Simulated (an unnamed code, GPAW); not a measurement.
**A Rh chain with an Al atom on top of one atom: relaxation, then transmission at several levels**

Wanted: T(E) of a Rh chain with an Al atom on top of one atom at a relaxed geometry in two programs, beside the unrelaxed structure.

Method: unnamed-code plane waves; relaxation of the junction with the lead ends held, in the first sound run; inputs show where later runs differ, in GPAW 26.7.0 and the unnamed code.

### 1. Set-up

The cell holds 18 atoms: 17 Rh and 1 Al. Its edges and angles: a = 9.000 Å, b = 9.000 Å, c = 39.100 Å, α = 90.0°, β = 90.0°, γ = 90.0°. Regions: left lead, 8 atoms (8 Rh); channel, 2 atoms (1 Rh and 1 Al); right lead, 8 atoms (8 Rh). Vacuum lies along a and b. The structure is stacked along c, and the current runs across the ab planes.

### 2. Relaxation

Transmission follows bond lengths closely, so the atoms between the held lead ends are relaxed first, from a slightly shaken start that lets symmetry break.

Input file input.yaml:

```yaml
crystal:
  lattice:
    - [9.0, 0.0, 0.0]
    - [0.0, 9.0, 0.0]
    - [0.0, 0.0, 39.1]
  atoms:
    - { symbol: Rh, position: [0.5, 0.5, 0.0294117647] }
    - { symbol: Rh, position: [0.5, 0.5, 0.0882352941] }
    - { symbol: Rh, position: [0.5, 0.5, 0.1470588235] }
    - { symbol: Rh, position: [0.5, 0.5, 0.2058823529] }
    - { symbol: Rh, position: [0.5, 0.5, 0.2647058824] }
    - { symbol: Rh, position: [0.5, 0.5, 0.3235294118] }
    - { symbol: Rh, position: [0.4985588666, 0.4962330108, 0.3828699568] }
    - { symbol: Rh, position: [0.4963072847, 0.5067130519, 0.441885508] }
    - { symbol: Rh, position: [0.4988024569, 0.5019017191, 0.5012365134] }
    - { symbol: Al, position: [0.7527465647, 0.4969224511, 0.5008171921] }
    - { symbol: Rh, position: [0.5017258021, 0.4990681632, 0.5596615331] }
    - { symbol: Rh, position: [0.5016892477, 0.5035874695, 0.6172435557] }
    - { symbol: Rh, position: [0.5, 0.5, 0.6764705882] }
    - { symbol: Rh, position: [0.5, 0.5, 0.7352941176] }
    - { symbol: Rh, position: [0.5, 0.5, 0.7941176471] }
    - { symbol: Rh, position: [0.5, 0.5, 0.8529411765] }
    - { symbol: Rh, position: [0.5, 0.5, 0.9117647059] }
    - { symbol: Rh, position: [0.5, 0.5, 0.9705882353] }
kpoints:
  mp_grid: { grid: [1, 1, 2] }
hamiltonian:
  xc: pbe
scf:
  occupations: { method: fermi_dirac, width: 0.1 }
relax:
  f_tol: 0.03
  max_steps: 80
  constraints: [{ sites: [0, 1, 2, 3, 4, 5, 12, 13, 14, 15, 16, 17] }]
```

Run with:

```sh
dft run input.yaml --threads 4 --pin off --max-ram 8192MiB --backend cpu --events-out ev --progress --plain --runs-dir out
```

Numbers of over 12 decimals in the logs are rounded to 6 here.

Log:

```text
Engine: dft, aarch64-unknown-linux-gnu
Pseudopotentials: kind: paw
Pseudopotential: Rh, paw, valence charge 17, recommended cutoff 420 eV (normal), Rh.paw
Pseudopotential: Al, paw, valence charge 3, recommended cutoff 420 eV (normal), Al.paw
Functional definition: PBE
  parameter kappa = 0.804
  parameter beta = 0.066725
  exchange = pbe_x(kappa = kappa, mu = beta*pi^2/3)
  correlation = pbe_c(beta = beta)
Crystal: 18 atoms, lattice volume = 3167.100 Å³
Basis set: ecut = 420 eV, 61855 PW (Γ), exchange–correlation on 128×128×540 points (8 copies of the dense FFT grid, shifted against one another)
Bands: 176, of which v1, the nominal top of the filled ones, is band 146 counted from 1 (145 counted from 0)
Symmetry: 1 space group operations
Space group: P1 (ITA 1), of the structure as read, at distance tolerance 1.5e-4 Å
k-points: 2
Non-local potential: Rh, projectors of the file, l = 0: 3, l = 1: 2, l = 2: 2, l = 3: 1
Non-local potential: Al, projectors of the file, l = 0: 2, l = 1: 2, l = 2: 1
PAW form: soft (Blöchl's): semilocal exchange-correlation on the pseudo side does not see the compensation charge
PAW one-centre angular grid: Rh, 590 points (default); XC on 64 Gauss nodes
PAW one-centre angular grid: Al, 110 points (default); XC on 64 Gauss nodes
Initial density: superposition of atomic densities (neutral atoms: chi_scale 0, normalization atom), corrected by the library's trained network
Initial wavefunctions: pseudopotential atomic-orbital guess
Functional: x = pbe(κ = 0.804, μ = 0.219515), c = pbe(β = 0.066725)
SCF iter   1: F=—  HF=-109332.085910 eV  |F-HF|=—  |Δ(HF+E_count)|=         —  Δρ=1.01e-2  dr2=2.25e1  ethr=1.77e-3  ⟨swp⟩=6.0  Hψ=1303  notcnv=0  defer=3
preconditioner: auto → LDOS  [metal: Δε(μ)=0.046 eV  Ē_g=3.325 eV  σ=0.100 eV  W_gap=0.11  n_scr=330 (ndim 8)  ℏωp=8.2 eV  f_vac=0.744  D(μ)=41.21/eV (n_scr^D=174)  β→1.0]
SCF iter   2: F=—  HF=-109331.866385 eV  |F-HF|=—  |Δ(HF+E_count)|=   2.20e-1  Δρ=7.52e-3  dr2=1.95e0  ethr=1.77e-3  ⟨swp⟩=2.0  Hψ=604  notcnv=0  defer=6
SCF iter   3: F=—  HF=-109331.744166 eV  |F-HF|=—  |Δ(HF+E_count)|=   1.22e-1  Δρ=1.70e-3  dr2=1.21e-1  ethr=6.67e-4  ⟨swp⟩=2.0  Hψ=661  notcnv=0  defer=6
SCF iter   4: F=—  HF=-109331.741389 eV  |F-HF|=—  |Δ(HF+E_count)|=   2.78e-3  Δρ=3.78e-4  dr2=1.12e-2  ethr=4.14e-5  ⟨swp⟩=2.5  Hψ=507  notcnv=0  defer=4
SCF iter   5: F=—  HF=-109331.743881 eV  |F-HF|=—  |Δ(HF+E_count)|=   2.49e-3  Δρ=2.02e-4  dr2=1.82e-3  ethr=3.83e-6  ⟨swp⟩=2.0  Hψ=577  notcnv=0  defer=4
SCF iter   6: F=—  HF=-109331.743910 eV  |F-HF|=—  |Δ(HF+E_count)|=   2.91e-5  Δρ=5.54e-5  dr2=1.85e-4  ethr=6.22e-7  ⟨swp⟩=2.0  Hψ=506  notcnv=0  defer=4
SCF iter   7: F=—  HF=-109331.743971 eV  |F-HF|=—  |Δ(HF+E_count)|=   6.04e-5  Δρ=2.29e-5  dr2=2.92e-5  ethr=6.33e-8  ⟨swp⟩=2.0  Hψ=510  notcnv=0  defer=4
SCF iter   8: F=-109331.744001 eV  HF=-109331.744002 eV  |F-HF|=9.02e-7  |Δ(HF+E_count)|=   3.09e-5  Δρ=7.93e-6  dr2=4.35e-6  ethr=7.71e-9  ⟨swp⟩=4.0  Hψ=1115  notcnv=0
SCF 1 converged in 8 iterations: F = -109331.744001 eV  dr2 = 4.35e-6
  greatest PAW one-centre occupation: 1.000 electrons in one spin orbital (limit 2), on the Rh atom at site 8 (counted from 0), in its partial waves of l = 0
relax step   1: F+E_penalty+E_count = -109331.74400078 eV  Δ(F+E_penalty+E_count) = +0.000e0 eV  max|allowed force component| = 8.117e-1 eV/Å  Δτ_max = 0.0000 Å  (8 SCF iters, dr2 threshold 2.25e-5 eV, accepted)
Initial density: handed on by an earlier stage of this run
Initial wavefunctions: those handed on with the density
iter 1 solved again at ethr=2.28e-4 eV; its pass at ethr=3.10e-3 eV (dr2=6.66e-1 eV) is discarded
SCF iter   1: F=—  HF=-109332.082487 eV  |F-HF|=—  |Δ(HF+E_count)|=         —  Δρ=5.85e-3  dr2=6.74e-1  ethr=2.28e-4  ⟨swp⟩=1.0  Hψ=1367  notcnv=0  defer=2
preconditioner: auto → LDOS  [metal: Δε(μ)=0.098 eV  Ē_g=3.244 eV  σ=0.100 eV  W_gap=0.24  n_scr=330 (ndim 8)  ℏωp=8.2 eV  f_vac=0.759  D(μ)=48.77/eV (n_scr^D=264)  β→1.0]
SCF iter   2: F=—  HF=-109332.021099 eV  |F-HF|=—  |Δ(HF+E_count)|=   6.14e-2  Δρ=3.79e-3  dr2=2.67e-1  ethr=2.28e-4  ⟨swp⟩=2.5  Hψ=683  notcnv=0  defer=2
SCF iter   3: F=—  HF=-109331.979755 eV  |F-HF|=—  |Δ(HF+E_count)|=   4.13e-2  Δρ=1.00e-3  dr2=4.65e-2  ethr=9.14e-5  ⟨swp⟩=2.0  Hψ=745  notcnv=0  defer=2
SCF iter   4: F=—  HF=-109331.977395 eV  |F-HF|=—  |Δ(HF+E_count)|=   2.36e-3  Δρ=2.62e-4  dr2=3.80e-3  ethr=1.59e-5  ⟨swp⟩=2.0  Hψ=358  notcnv=0  defer=2
SCF iter   5: F=—  HF=-109331.978816 eV  |F-HF|=—  |Δ(HF+E_count)|=   1.42e-3  Δρ=1.29e-4  dr2=1.07e-3  ethr=1.30e-6  ⟨swp⟩=2.0  Hψ=581  notcnv=0  defer=2
SCF iter   6: F=—  HF=-109331.978941 eV  |F-HF|=—  |Δ(HF+E_count)|=   1.25e-4  Δρ=4.28e-5  dr2=1.15e-4  ethr=3.66e-7  ⟨swp⟩=2.0  Hψ=449  notcnv=0  defer=2
SCF iter   7: F=-109331.978984 eV  HF=-109331.979001 eV  |F-HF|=1.72e-5  |Δ(HF+E_count)|=   5.95e-5  Δρ=1.76e-5  dr2=2.34e-5  ethr=1.41e-8  ⟨swp⟩=3.0  Hψ=1289  notcnv=0
SCF 2 converged in 7 iterations: F = -109331.978984 eV  dr2 = 2.34e-5
relax step   2: F+E_penalty+E_count = -109331.97898364 eV  Δ(F+E_penalty+E_count) = -2.350e-1 eV  max|allowed force component| = 6.565e-1 eV/Å  Δτ_max = 0.1946 Å  (7 SCF iters, dr2 threshold 4.12e-5 eV, accepted)
SCF iter   1: F=—  HF=-109332.379773 eV  |F-HF|=—  |Δ(HF+E_count)|=         —  Δρ=6.80e-3  dr2=9.30e-1  ethr=2.89e-3  ⟨swp⟩=4.5  Hψ=960  notcnv=0  defer=1
preconditioner: auto → LDOS  [metal: Δε(μ)=0.038 eV  Ē_g=3.243 eV  σ=0.100 eV  W_gap=0.09  n_scr=330 (ndim 8)  ℏωp=8.2 eV  f_vac=0.759  D(μ)=47.91/eV (n_scr^D=264)  β→1.0]
SCF iter   2: F=—  HF=-109332.285636 eV  |F-HF|=—  |Δ(HF+E_count)|=   9.41e-2  Δρ=4.25e-3  dr2=3.48e-1  ethr=3.18e-4  ⟨swp⟩=2.5  Hψ=735  notcnv=0  defer=4
SCF iter   3: F=—  HF=-109332.242739 eV  |F-HF|=—  |Δ(HF+E_count)|=   4.29e-2  Δρ=1.25e-3  dr2=9.11e-2  ethr=1.19e-4  ⟨swp⟩=2.0  Hψ=639  notcnv=0  defer=4
SCF iter   4: F=—  HF=-109332.239542 eV  |F-HF|=—  |Δ(HF+E_count)|=   3.20e-3  Δρ=4.40e-4  dr2=1.17e-2  ethr=3.12e-5  ⟨swp⟩=1.5  Hψ=349  notcnv=0  defer=4
SCF iter   5: F=—  HF=-109332.241122 eV  |F-HF|=—  |Δ(HF+E_count)|=   1.58e-3  Δρ=2.41e-4  dr2=3.80e-3  ethr=4.00e-6  ⟨swp⟩=2.0  Hψ=529  notcnv=0  defer=3
SCF iter   6: F=—  HF=-109332.241257 eV  |F-HF|=—  |Δ(HF+E_count)|=   1.35e-4  Δρ=6.84e-5  dr2=3.51e-4  ethr=1.30e-6  ⟨swp⟩=1.5  Hψ=349  notcnv=0  defer=3
SCF iter   7: F=—  HF=-109332.241340 eV  |F-HF|=—  |Δ(HF+E_count)|=   8.30e-5  Δρ=3.32e-5  dr2=5.88e-5  ethr=1.20e-7  ⟨swp⟩=2.0  Hψ=500  notcnv=0  defer=3
SCF iter   8: F=-109332.241332 eV  HF=-109332.241337 eV  |F-HF|=4.91e-6  |Δ(HF+E_count)|=   2.81e-6  Δρ=1.04e-5  dr2=8.34e-6  ethr=9.22e-9  ⟨swp⟩=4.0  Hψ=1089  notcnv=0
SCF 3 converged in 8 iterations: F = -109332.241332 eV  dr2 = 8.34e-6
relax step   3: F+E_penalty+E_count = -109332.24133183 eV  Δ(F+E_penalty+E_count) = -2.623e-1 eV  max|allowed force component| = 6.430e-1 eV/Å  Δτ_max = 0.1958 Å  (8 SCF iters, dr2 threshold 2.69e-5 eV, accepted)
[... from here on, the SCF cycles and remarks between the steps are left out ...]
relax step   4: F+E_penalty+E_count = -109332.50694255 eV  Δ(F+E_penalty+E_count) = -2.656e-1 eV  max|allowed force component| = 8.707e-1 eV/Å  Δτ_max = 0.1953 Å  (8 SCF iters, dr2 threshold 1.00e-4 eV, accepted)
relax step   5: F+E_penalty+E_count = -109332.69417185 eV  Δ(F+E_penalty+E_count) = -1.872e-1 eV  max|allowed force component| = 4.377e-1 eV/Å  Δτ_max = 0.1949 Å  (8 SCF iters, dr2 threshold 1.00e-4 eV, accepted)
relax step   6: F+E_penalty+E_count = -109332.75984145 eV  Δ(F+E_penalty+E_count) = -6.567e-2 eV  max|allowed force component| = 1.815e-1 eV/Å  Δτ_max = 0.2000 Å  (8 SCF iters, dr2 threshold 4.84e-5 eV, accepted)
relax step   7: F+E_penalty+E_count = -109332.78212329 eV  Δ(F+E_penalty+E_count) = -2.228e-2 eV  max|allowed force component| = 2.052e-1 eV/Å  Δτ_max = 0.1946 Å  (9 SCF iters, dr2 threshold 5.66e-6 eV, accepted)
relax step   8: F+E_penalty+E_count = -109332.79527771 eV  Δ(F+E_penalty+E_count) = -1.315e-2 eV  max|allowed force component| = 2.550e-2 eV/Å  Δτ_max = 0.1938 Å  (9 SCF iters, dr2 threshold 7.23e-6 eV, accepted)
relax step   9: F+E_penalty+E_count = -109332.79528049 eV  Δ(F+E_penalty+E_count) = -2.776e-6 eV  max|allowed force component| = 2.573e-2 eV/Å  Δτ_max = 0.0000 Å  (4 SCF iters, accepted)
relax step  10: F+E_penalty+E_count = -109332.79659052 eV  Δ(F+E_penalty+E_count) = -1.310e-3 eV  max|allowed force component| = 3.041e-2 eV/Å  Δτ_max = 0.0757 Å  (10 SCF iters, accepted)
relax step  11: F+E_penalty+E_count = -109332.79667134 eV  Δ(F+E_penalty+E_count) = -8.082e-5 eV  max|allowed force component| = 1.685e-2 eV/Å  Δτ_max = 0.0105 Å  (7 SCF iters, dr2 threshold 9.25e-7 eV, accepted)
iter 1 solved again at ethr=1.88e-10 eV; its pass at ethr=3.10e-3 eV (dr2=5.50e-7 eV) is discarded
SCF iter   1: F=—  HF=-109332.796436 eV  |F-HF|=—  |Δ(HF+E_count)|=         —  Δρ=3.09e-6  dr2=5.55e-7  ethr=1.88e-10  ⟨swp⟩=1.0  Hψ=828  notcnv=0  defer=4
preconditioner: auto → LDOS  [metal: Δε(μ)=0.013 eV  Ē_g=3.167 eV  σ=0.100 eV  W_gap=0.03  n_scr=330 (ndim 8)  ℏωp=8.2 eV  f_vac=0.760  D(μ)=50.76/eV (n_scr^D=288)  β→1.0]
SCF iter   2: F=—  HF=-109332.796672 eV  |F-HF|=—  |Δ(HF+E_count)|=   2.35e-4  Δρ=2.23e-6  dr2=1.59e-7  ethr=1.88e-10  ⟨swp⟩=3.0  Hψ=626  notcnv=0  defer=4
SCF iter   3: F=-109332.796672 eV  HF=-109332.796672 eV  |F-HF|=1.94e-8  |Δ(HF+E_count)|=   6.36e-9  Δρ=1.34e-6  dr2=7.12e-8  ethr=3.42e-11  ⟨swp⟩=4.0  Hψ=1117  notcnv=0
SCF 12 converged in 3 iterations: F = -109332.796672 eV  dr2 = 7.12e-8
relax step  12: F+E_penalty+E_count = -109332.79667177 eV  Δ(F+E_penalty+E_count) = -4.311e-7 eV  max|allowed force component| = 1.693e-2 eV/Å  Δτ_max = 0.0000 Å  (3 SCF iters, accepted)
SCF converged after 3 iterations
Free energy (F): -109332.796672 eV
Harris-Foulkes:  -109332.796672 eV  (|F-HF|=1.94e-8)
Internal energy: -109331.125768 eV  (E = F + TS)
E sigma→0 (E₀):  -109331.961220 eV
Entropy (-TS):   -1.670903 eV (-92.828 meV/atom)
Fermi energy:    -3.076381 eV
--- Per-component energies (eV) ---
  E_band       = -8443.033781
  E_kinetic    = 9754.018231
  E_local      = -100636.033838  (includes V_loc(G=0)·N_el)
  E_nonlocal   = 6140.873271
  E_hartree    = 42825.114095
  E_xc         = -3745.329700
  E_vxc        = -4669.817319  (∫ρ·V_xc dr)
  E_paw        = -61488.715534  (= ΣΔE_a)
  E_vpaw       = -4682.325786  (= ΣTr[D̂ρ^β])
  E_aug_tail   = 0.015122  (compensation charges beyond the density's cutoff)
  E_ewald      = -2181.067415
  E_smearing   = -1.670903  (= −TS)
  E_closure    = -0.000000  (closes the sum)
  Σ components = -109332.796672   (vs F -109332.796672, Δ=0.00e0)
--- Forces (eV/Å), atoms counted from 1 ---
  atom   1  Rh    -0.00201556     0.00031164     0.03657351
  atom   2  Rh    -0.00110386    -0.00113977     0.05541903
  atom   3  Rh     0.00168856     0.00211121    -0.10999891
  atom   4  Rh    -0.01179507     0.00330602     0.01258861
  atom   5  Rh     0.05572443    -0.01866002     0.12923670
  atom   6  Rh    -0.04354478     0.01459337     0.38382568
  atom   7  Rh     0.00136565     0.00139691     0.00292060
  atom   8  Rh    -0.00719405    -0.00319790    -0.00597860
  atom   9  Rh     0.01692589     0.00242516    -0.00147575
  atom  10  Al    -0.00381250    -0.00105923     0.00172142
  atom  11  Rh    -0.00666285     0.00175588     0.00436450
  atom  12  Rh     0.00045559    -0.00058880    -0.00044068
  atom  13  Rh    -0.04570728    -0.00305405    -0.38611829
  atom  14  Rh     0.05953297     0.00181342    -0.12702110
  atom  15  Rh    -0.01307590    -0.00017423    -0.01349909
  atom  16  Rh     0.00216769    -0.00071107     0.11071242
  atom  17  Rh    -0.00170492     0.00078373    -0.05735484
  atom  18  Rh    -0.00122634     0.00008663    -0.03547491
  max |Σ_I F_I| component: 1.77e-5 eV/Å
--- Relaxed structure (12 steps of the walk, 12 accepted, 0 SCFs on fresh bases) ---
  F+E_penalty+E_count = -109332.79667177 eV   max|allowed force component| = 1.693e-2 eV/Å
  atoms:
    - { symbol: Rh, position: [0.5, 0.5, 0.029412] }
    - { symbol: Rh, position: [0.5, 0.5, 0.088235] }
    - { symbol: Rh, position: [0.5, 0.5, 0.147059] }
    - { symbol: Rh, position: [0.5, 0.5, 0.2058823529] }
    - { symbol: Rh, position: [0.5, 0.5, 0.2647058824] }
    - { symbol: Rh, position: [0.5, 0.5, 0.323529] }
    - { symbol: Rh, position: [0.518290, 0.494083, 0.382794] }
    - { symbol: Rh, position: [0.483998, 0.505189, 0.443389] }
    - { symbol: Rh, position: [0.349468, 0.502738, 0.500009] }
    - { symbol: Al, position: [0.606189, 0.497045, 0.499963] }
    - { symbol: Rh, position: [0.483985, 0.498374, 0.556595] }
    - { symbol: Rh, position: [0.519272, 0.500471, 0.617188] }
    - { symbol: Rh, position: [0.5, 0.5, 0.676471] }
    - { symbol: Rh, position: [0.5, 0.5, 0.735294] }
    - { symbol: Rh, position: [0.5, 0.5, 0.794118] }
    - { symbol: Rh, position: [0.5, 0.5, 0.852941] }
    - { symbol: Rh, position: [0.5, 0.5, 0.911765] }
    - { symbol: Rh, position: [0.5, 0.5, 0.970588] }
```

Run time: 2.8 min. Hardware: 4 threads of Arm Neoverse V2, shared host; peak memory 4.8 GiB.

Step by step:

| step | energy less that of the first step (eV) | largest force component (eV/Å) |
| --- | --- | --- |
| 1 | 0.0000 | 0.8117 |
| 2 | -0.2350 | 0.6565 |
| 3 | -0.4973 | 0.6430 |
| 4 | -0.7629 | 0.8707 |
| 5 | -0.9502 | 0.4377 |
| 6 | -1.0158 | 0.1815 |
| 7 | -1.0381 | 0.2052 |
| 8 | -1.0513 | 0.0255 |
| 9 | -1.0513 | 0.0257 |
| 10 | -1.0526 | 0.0304 |
| 11 | -1.0527 | 0.0168 |
| 12 | -1.0527 | 0.0169 |

The atoms that moved most (Å):

| atom | dx | dy | dz | length |
| --- | --- | --- | --- | --- |
| Rh9 | -1.344 | 0.008 | -0.048 | 1.345 |
| Al10 | -1.319 | 0.001 | -0.033 | 1.319 |
| Rh11 | -0.160 | -0.006 | -0.120 | 0.200 |
| Rh7 | 0.178 | -0.019 | -0.003 | 0.179 |
| Rh12 | 0.158 | -0.028 | -0.002 | 0.161 |
| Rh8 | -0.111 | -0.014 | 0.059 | 0.126 |

Numbers from this step:

```yaml
free_energy: -109332.7967 eV
smearing_term_ts: 1.671 eV
symmetry_operations: 1
```

The relaxation lowered the energy of the cell by 1.05 eV.

(Part 1 of 4 ends here.)

[Logs are printed without paths, hosts, clocks, repeated set-up lines and the standing remarks that a program may print on its own settings, such as how far it seeks lower states.]

[Hosts, paths, dates, database ids (printed as entryN), source tags and the programs' standing remarks are cut or masked in the printed files.]
